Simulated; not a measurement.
Input

```yaml
crystal:
  lattice:
    - [3.600754646, 0.0, 0.0]
    - [-1.800377323, 3.1183449962, 0.0]
    - [0.0, 0.0, 11.7600646738]
  atoms:
    - { symbol: "Y", position: [0.0, 0.0, 0.0], spin: 1.0 }
    - { symbol: "Y", position: [0.0, 0.0, 0.5], spin: 1.0 }
    - { symbol: "Y", position: [0.3333333333, 0.6666666667, 0.25], spin: 1.0 }
    - { symbol: "Y", position: [0.6666666667, 0.3333333333, 0.75], spin: 1.0 }
hamiltonian:
  xc: r2scan
  pseudopotentials:
    kind: paw
    paw:
      "Y": "pseudopotentials/Y.paw"
basis:
  ecutwfc: 500
  fft_grid_basis: typed
kpoints:
  mp_grid: { grid: [10, 10, 3], shift: [0, 0, 0] }
magnetization:
  spin_polarized: true
scf:
  occupations: { method: fermi_dirac, width: 0.05 }
relax:
  max_steps: 60
  f_tol: 0.01
  cell: {}
```

Terminal output

```
Engine: dft, aarch64-unknown-linux-gnu
Pseudopotentials: kind: paw
Pseudopotential: Y, paw, valence charge 11, recommended cutoff 500 eV (meta_gga) 
Functional definition: r2SCAN
  parameter k0 = 0.174
  parameter k1 = 0.065
  parameter a1 = 4.9479
  exchange = r2scan_x(k0 = k0, k1 = k1, a1 = a1)
  correlation = r2scan_c
Crystal: 4 atoms, lattice volume = 132.047 Å³
Basis set: ecut = 500 eV, 3391 PW (Γ), exchange–correlation on 108×108×360 points (64 copies of the dense FFT grid, shifted against one another)
Bands: 29, of which v1, the nominal top of the filled ones, is band 22 counted from 1 (21 counted from 0)
Symmetry: 24 space group operations
Space group: P63/mmc (ITA 194), of the structure as read, at distance tolerance 5.1e-5 Å
Magnetic group: BNS 194.263 (UNI 1493), of the structure as read, at distance tolerance 5.1e-5 Å
k-points: 28 of 300
Non-local potential: Y, projectors of the file, l = 0: 3, l = 1: 2, l = 2: 2, l = 3: 1
PAW form: soft (Blöchl's): semilocal exchange-correlation on the pseudo side does not see the compensation charge
PAW frozen core: Y, regenerated for the run's functional (the file was generated under x = pbe(κ = 0.804, μ = 0.2195149727645171), c = pbe(β = 0.06672455060314922))
PAW one-centre angular grid: Y, 590 points (default); XC on 160 Gauss nodes
Initial density: superposition of atomic densities (chi_scale 0.1, normalization cell)
Starting moments: Σ|m| = 4 μB on 4 of 4 sites
Initial wavefunctions: pseudopotential atomic-orbital guess
Functional: x = r2scan, c = r2scan; τ floored in thin density (d = 2e-4 eV/Å³)
iter 1 solved again at ethr=1.06e-3 eV; its pass at ethr=3.10e-3 eV (dr2=4.67e-1 eV) is discarded
SCF iter   1: F=—  HF=-15437.976655 eV  |F-HF|=—  |Δ(HF+E_count)|=         —  Δρ=1.63e-2 (↑1.63e-2 ↓7.85e-3)  dr2=4.91e-1  dr2_τ=2.05e-2  dr2_m=1.22e-1  M=2.686 μB ∫|m|=2.686 μB  β_m=0.91  ethr=1.06e-3  ⟨swp⟩=1.9  Hψ=8477  notcnv=0
Mixer restart at iter 1: flushing history
spin=Collinear: Kerker preconditioning applied to the charge; magnetization (m = ρ↑ − ρ↓) channel mixes plain (no charge-response kernel on spin).
SCF iter   2: F=—  HF=-15438.608023 eV  |F-HF|=—  |Δ(HF+E_count)|=   6.31e-1  Δρ=8.33e-3 (↑8.33e-3 ↓5.86e-3)  dr2=3.50e-1  dr2_τ=5.48e-4  dr2_m=1.02e-2  M=2.649 μB ∫|m|=2.649 μB  β_m=1.00  ethr=1.06e-3  ⟨swp⟩=3.0  Hψ=2902  notcnv=0  κ⁻¹=1.0e0(r=1)
...
SCF iter   7: F=-15438.832965 eV  HF=-15438.832965 eV  |F-HF|=1.82e-11  |Δ(HF+E_count)|=  9.46e-11  Δρ=7.51e-8 (↑7.42e-8 ↓7.51e-8)  dr2=9.95e-12  dr2_τ=8.36e-13  dr2_m=8.12e-13  M=2.230 μB ∫|m|=2.403 μB  ethr=1.00e-12  ⟨swp⟩=2.9  Hψ=5037  notcnv=0
SCF 4 converged in 7 iterations: F = -15438.832965 eV  dr2 = 9.95e-12
relax step   4: F+E_penalty+E_count = -15438.83296511 eV  Δ(F+E_penalty+E_count) = -5.161e-4 eV  max|allowed force component| = 1.110e-16 eV/Å  Δτ_max = 0.0000 Å  P = +0.001 GPa  Ω = 135.591 Å³  stress off target by 1.07e-2 GPa  SCF on the basis re-selected at this cell (its energy is not comparable with the rows above)  (7 SCF iters)
basis re-selected at this cell: Δ(F+E_penalty+E_count) = -5.161e-4 eV, ΔP = +0.001 GPa vs the last step (what re-selecting the basis moved, of the pressure what is left beyond the Pulay correction that the steps carried, after the strain that the cell walked since its last selection, with what the two solves' SCF thresholds leave and, on support functions, any second-order correction that the steps lacked; it is no measure of the basis error at this ecutwfc). This SCF's stress stands 1.07e-2 GPa from its target on what of the cell is left free (relax.cell.stress_tol is 5.00e-2 GPa) and its largest allowed force component is 1.11e-16 eV/Å (relax.f_tol is 1.00e-2 eV/Å): within both
SCF converged after 7 iterations
Stability not checked: this state was not tested for a lower state beside it, because the mixer in use, unlike msr1, does not test its closes by its own steps (another_mixer; see scf.mixing.algorithm and scf.lower_state_search)
Magnetization: 2.2297 μB (23.1149 up, 20.8851 down)
Absolute magnetization: 2.4042 μB (∫|ρ↑−ρ↓|, with the PAW one-centre terms)
Spin contamination: 0.1073 ħ² per cell (⟨S²⟩ above its minimum at these occupations)
Per-site moments (μB) at R_I (Å): [(0.31104953923696965, 1.4960297036114953), (0.31104953923697004, 1.4960297036114953), (0.3528474413274488, 1.4960297036114953), (0.35284744132744905, 1.4960297036114958)]
Free energy (F): -15438.832965 eV
Harris-Foulkes:  -15438.832965 eV  (|F-HF|=1.82e-11)
Internal energy: -15438.798225 eV  (E = F + TS)
E sigma→0 (E₀):  -15438.815595 eV
Entropy (-TS):   -0.034740 eV (-8.685 meV/atom)
Fermi energy:    9.093424 eV
--- Per-component energies (eV) ---
  E_band       = -538.455142
  E_kinetic    = 1214.282864
  E_local      = -2494.166203  (includes V_loc(G=0)·N_el)
  E_nonlocal   = 198.933897
  E_hartree    = 788.198680
  E_xc         = -669.131471
  E_vxc        = -884.062123  (∫ρ·V_xc dr)
  E_paw        = -11366.452598  (= ΣΔE_a)
  E_vpaw       = -198.232996  (= ΣTr[D̂ρ^β])
  E_aug_tail   = 0.000013  (compensation charges beyond the density's cutoff)
  E_vtau       = 48.392086  (kinetic-family band-sum trace: ∫τ·v_τ [+ j·A + Jᵃ·Aᵃ] dr)
  E_ewald      = -3109.847593
  E_core_change = -0.615814  (= ΣΔE_core)
  E_smearing   = -0.034740  (= −TS)
  E_closure    = 0.000000  (closes the sum)
  Σ components = -15438.832965   (vs F -15438.832965, Δ=0.00e0)
--- Forces (eV/Å), atoms counted from 1 ---
  atom   1  Y     -0.00000000     0.00000000     0.00000000
  atom   2  Y     -0.00000000    -0.00000000     0.00000000
  atom   3  Y      0.00000000     0.00000000     0.00000000
  atom   4  Y      0.00000000    -0.00000000    -0.00000000
  max |Σ_I F_I| component: 9.25e-18 eV/Å
--- Stress (GPa, compression-positive) ---
       -0.004065       0.000000       0.000000
        0.000000      -0.004065       0.000000
        0.000000       0.000000       0.010698
  P = ⅓ Tr σ = 0.0009 GPa (0.009 kbar)
--- Relaxed structure (3 steps of the walk, 3 accepted, 1 SCFs on fresh bases) ---
  F+E_penalty+E_count = -15438.83296511 eV   max|allowed force component| = 1.110e-16 eV/Å   (the final SCF, on the basis selected at the relaxed cell)
  cell:  # Å, volume = 135.5912 Å³
    - [3.6386786752985087, 0.0, 0.0]
    - [-1.8193393376492544, 3.1511881690172174, 9.279598053575082e-19]
    - [0.0, 3.499570233228059e-18, 11.82533275243255]
  atoms:
    - { symbol: Y, position: [-4.1340770779863506e-35, 1.3349444441728514e-34, 1.7059234630510916e-36] }
    - { symbol: Y, position: [-4.81482486096809e-35, 9.62964972193618e-35, 0.49999999999999994] }
    - { symbol: Y, position: [0.3333333333333333, 0.6666666666666667, 0.24999999999999997] }
    - { symbol: Y, position: [0.6666666666666667, 0.3333333333333333, 0.7499999999999999] }
```

Run time: a run of the r2SCAN relaxation behind this (4 atoms in its input) took 36 s of wall time on 2 threads of Intel Xeon 6975P-C (Granite Rapids), with a peak memory of 0.85 GiB. Command: `dft run input.yaml --threads 2 --pin off --max-ram 6144MiB --backend cpu --events-out ev --progress --plain --runs-dir out`. The host was shared with other jobs. The program was a development build.
